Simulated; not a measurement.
All numbers below come from DFT PBE, scalar-relativistic, plane waves, PAW. All cells share a 420 eV cutoff and Γ-centred k meshes spaced about 0.3 Å⁻¹ or finer (0.25 for metals, 2π included). Collinear spin where magnetic atoms keep a moment.

Temperature and zero-point effects are left out.

Compare these two cells of CrIn₂N₂, each relaxed at this level.

A. (ferromagnetic moments up to 1.9 μB)

```
CELL_PARAMETERS angstrom
-1.94067 1.94067 5.22841
1.94067 -1.94067 5.22841
1.94067 1.94067 -5.22841
ATOMIC_POSITIONS crystal
Cr 0.00000 0.00000 0.00000
In 0.34449 0.34449 0.00000
In 0.65551 0.65551 0.00000
N 0.50000 0.00000 0.50000
N 0.00000 0.50000 0.50000
```

B. (no moments)

```
CELL_PARAMETERS angstrom
0.00000 4.27541 4.27541
4.27541 0.00000 4.27541
4.27541 4.27541 0.00000
ATOMIC_POSITIONS crystal
Cr 0.00000 0.00000 0.00000
Cr 0.25000 0.25000 0.25000
In 0.62500 0.62500 0.62500
In 0.62500 0.62500 0.12500
In 0.62500 0.12500 0.62500
In 0.12500 0.62500 0.62500
N 0.12500 0.12500 0.12500
N 0.12500 0.12500 0.62500
N 0.12500 0.62500 0.12500
N 0.62500 0.12500 0.12500
```

Question: Which is lower in energy, and by how much?

Answer: B is lower, by 118 meV/atom. A has space group I4/mmm (No. 139), 15.8 Å³/atom and no gap on its mesh; B has space group Fd-3m (No. 227), 15.6 Å³/atom and no gap. Counting N atoms around Cr and In (those within 1.25 times the shortest such distance or 1.15 times the sum of covalent radii; the shortest distance is added where it is long for a bond), A has Cr 4, In 4 from 2.5 Å and B has Cr 4, In 6 from 3.0 Å. Their magnetic states differ too. Even the lower one lies +0.18 eV/atom against the reference forms of the elements (uncorrected), so neither is stable at this level. In A, Cr is surrounded by 4 N at 1.94 Å; around In lie 4 N at 2.53 Å; around N lie 2 Cr at 1.94 Å and 4 In at 2.53 Å. In B, Cr has 4 N at 1.85 Å; In is surrounded by 6 In at 3.02 Å and 6 N at 3.02 Å; N has 2 Cr at 1.85 Å, 6 In at 3.02 Å and 6 N at 3.02 Å. Both come from trial cells of a structure search.

The magnetic state reached may not be the lowest. Trial moments fell under 0.15 μB along the way in Fd-3m; another start might hold them. Cells relaxed within their symmetry can be saddle points. Some candidate types were left out of the draw beforehand, so a known form may be missing.

Run times: 3 of the runs behind this (PBE cell relaxation; inputs of 5 to 10 atoms) needed 59 s to 12 min of wall time each, on one thread of Intel Xeon at 2.5 GHz (Skylake/Cascade Lake). Launch command: `dft run input.yaml --threads 1 --pin off --max-ram 2560MiB --backend cpu --events-out ev --progress --plain --runs-dir out`. The hosts were shared, and the program was a development build.
